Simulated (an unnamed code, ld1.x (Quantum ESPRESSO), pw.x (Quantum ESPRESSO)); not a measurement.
**Be: does the TM potential hold in the solid?**

ld1.x (Quantum ESPRESSO) 7.5 input, shortened:

```
 &input
   title='Be', zed=4., rel=1, dft='PBE', iswitch=3,
   config='[He] 2s2 2p0 3d-2'
 /
 &inputp
   pseudotype=2, tm=.true., lloc=-2, rcloc=1.30,
   nlcc=.true., new_core_ps=.true., rcore=1.65
 /
3
2S  1  0   2.00   0.00  1.60  1.60  0.0
2P  2  1   0.00   0.00  4.00  4.00  0.0
3D  3  2  -2.00   0.05  3.35  3.35  0.0
 &test
   configts(1)='2s2 2p0'
 /
```

Crystal test: bcc Be in pw.x 7.5, no spin, 18³ k-points, Fermi–Dirac smearing 0.01 Ry, cutoffs 50/200 Ry. The lattice is a test structure that the element need not adopt, and mesh and smearing are coarse.

pw.x input:

```
&control
  calculation='scf', prefix='x', pseudo_dir='./', outdir='./tmp', tstress=.true., disk_io='none'
/
&system
  ibrav=0, nat=1, ntyp=1, ecutwfc=50, ecutrho=200, nbnd=8,
  occupations='smearing', smearing='fd', degauss=0.01
/
&electrons
  conv_thr=1e-09, mixing_beta=0.4, electron_maxstep=70
/
ATOMIC_SPECIES
Be 1.0 Be.UPF
CELL_PARAMETERS angstrom
  -1.25045317 1.25045317 1.25045317
  1.25045317 -1.25045317 1.25045317
  1.25045317 1.25045317 -1.25045317
ATOMIC_POSITIONS crystal
Be 0.0000 0.0000 0.0000
K_POINTS automatic
18 18 18 0 0 0
```

```bash
pw.x < Be.scf.in > Be.scf.out
```

Task: How does the run end?

Result: It converges; the pressure is -40.02 GPa against 0.04 GPa from all-electron LAPW. The largest radius (4.00 bohr) exceeds half the bond length (2.05 bohr), so the spheres overlap, which is one possible source of error among others. This is a poor potential for the solid. The pseudo pressure rises with volume over the whole range, a mechanical instability. The log shows:

```
Message from routine setup:
     using ibrav=0 with symmetry is DISCOURAGED, use correct ibrav instead
     lattice parameter (alat)  =       4.0929  a.u.
     unit-cell volume          =      52.7787 (a.u.)^3
     number of electrons       =         2.00
     number of Kohn-Sham states=            8
     kinetic-energy cutoff     =      50.0000  Ry
     charge density cutoff     =     200.0000  Ry
     scf convergence threshold =      1.0E-09
     Exchange-correlation= PBE
     number of k points=   195  Fermi-Dirac smearing, width (Ry)=  0.0100
     iteration #  1     ecut=    50.00 Ry     beta= 0.40
     total energy              =      -2.37048016 Ry
     estimated scf accuracy    <       0.00313703 Ry
     iteration #  2     ecut=    50.00 Ry     beta= 0.40
     total energy              =      -2.37033053 Ry
     estimated scf accuracy    <       0.00110479 Ry
     iteration #  3     ecut=    50.00 Ry     beta= 0.40
     total energy              =      -2.37033415 Ry
     estimated scf accuracy    <       0.00000014 Ry
     iteration #  4     ecut=    50.00 Ry     beta= 0.40
     total energy              =      -2.37033416 Ry
     estimated scf accuracy    <       0.00000002 Ry
     iteration #  5     ecut=    50.00 Ry     beta= 0.40
     the Fermi energy is     8.5514 ev
!    total energy              =      -2.37033416 Ry
     estimated scf accuracy    <          7.0E-11 Ry
     smearing contrib. (-TS)   =      -0.00054496 Ry
     The total energy is F=E-TS. E is the sum of the following terms:
     one-electron contribution =       1.97347715 Ry
     hartree contribution      =       0.00708994 Ry
     xc contribution           =      -1.27019390 Ry
     ewald contribution        =      -3.08016240 Ry
     convergence has been achieved in   5 iterations
          total   stress  (Ry/bohr**3)                   (kbar)     P=     -400.16
     Message from routine punch:
     Nothing written, as per user request (disk_io='none')
```

Run time: one of the runs behind this needed 1.9 s of wall time on one thread of Intel Xeon at 2.6 GHz. The host was shared with other jobs.
